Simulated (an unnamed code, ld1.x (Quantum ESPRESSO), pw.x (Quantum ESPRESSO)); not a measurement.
Equation-of-state test of one ultrasoft potential (Nd)

```
Element                 : Nd
Generator               : ld1.x (Quantum ESPRESSO) 7.5
Type                    : ultrasoft
Functional              : PBE
Relativity              : scalar-relativistic
Frozen core             : [Kr] 4d10
Valence charge          : 14
Reference configuration : 4f3 5s2 5p6 5d1 6s2 6p0
Partial waves           : 5s (bound): rcut 1.85, rcutus 2.10 bohr; 6s (bound): rcut 1.85, rcutus 2.10 bohr; 5p (bound): rcut 2.60, rcutus 3.25 bohr; 6p (bound, empty): rcut 2.60, rcutus 3.25 bohr; 5d (bound): rcut 2.45, rcutus 3.40 bohr; 5d channel at 1.25 Ry: rcut 2.45, rcutus 3.40 bohr; 4f (bound): rcut 1.55, rcutus 1.65 bohr; 4f channel at 0.05 Ry: rcut 1.55, rcutus 1.65 bohr
Local potential         : all-electron potential smoothed inside 3.20 bohr (lloc = -1)
Core correction         : none
Augmentation charge     : PSQ, inside the norm-conserving radii
```

Atomic tests: cutoffs needed: 45 Ry and 80 Ry (the cutoffs (Ry, on a coarse ladder) from which the occupation-weighted sum of valence levels, in a spherical-Bessel basis at the reference potential, stays within 10 and 1 mRy of its value at 400 Ry); ghost test: no extra level below or beside the all-electron valence levels (s, p, d, f tested) (spherical-Bessel basis up to 400 Ry, 20 bohr box); configuration tests: test run stopped at test 1 of 7 (negative rho).

Crystal test: sc Nd in pw.x 7.5, no spin, 12³ k-points, Fermi–Dirac smearing 0.01 Ry, cutoffs 100/800 Ry. The reference is all-electron LAPW (unnamed code) with the same functional, mesh and smearing; V0 and B0 come from Birch–Murnaghan fits to the pressures at five volumes. Errors are pseudo minus all-electron; Δ is the rms difference of the E(V) curves that follow from these fits, minima aligned, over ±6 % about the mean V0. Mesh and smearing are coarse, so the numbers serve the comparison and aren't converged zero-temperature values; the lattice is a test structure that the element need not adopt. Spin polarisation and strong correlation are left out, which matters for this element.

All-electron: a0 = 2.637 Å (V0 = 18.34 Å³/atom), B0 = 104.2 GPa.

How far does the potential miss the all-electron equation of state?

mean pressure error (GPa): +17.97. The pressure does not cross zero within the volumes sampled, so no fit is given. The largest radius (3.40 bohr) exceeds half the bond length (2.50 bohr), so the spheres overlap, which is one possible source of error among others. This is a poor potential for the solid. Atomic configuration tests: test run stopped at test 1 of 7 (negative rho).

```json
{"V (Å³/atom)": "17.527", "P all-electron (GPa)": "5.68", "P pseudo (GPa)": "29.71"}
{"V (Å³/atom)": "17.989", "P all-electron (GPa)": "2.18", "P pseudo (GPa)": "22.81"}
{"V (Å³/atom)": "18.450", "P all-electron (GPa)": "-0.62", "P pseudo (GPa)": "16.92"}
{"V (Å³/atom)": "18.911", "P all-electron (GPa)": "-2.81", "P pseudo (GPa)": "12.08"}
{"V (Å³/atom)": "19.372", "P all-electron (GPa)": "-4.52", "P pseudo (GPa)": "8.21"}
```

At the middle volume, how do free energy and pressure move when the wave cutoff is lowered (ecutrho held at 800 Ry)?

| cutoff (Ry) | shift of F (meV/atom) | shift of P (GPa) |
| --- | --- | --- |
| 45 | +193.8 | -13.84 |
| 60 | +45.2 | -0.47 |
| 80 | +2.5 | -0.07 |

The run at the middle volume (84 k-points, 16 iterations) took about 67 s on one core of a shared host (Neoverse-V1, 32 threads, 247 GiB, load 16).
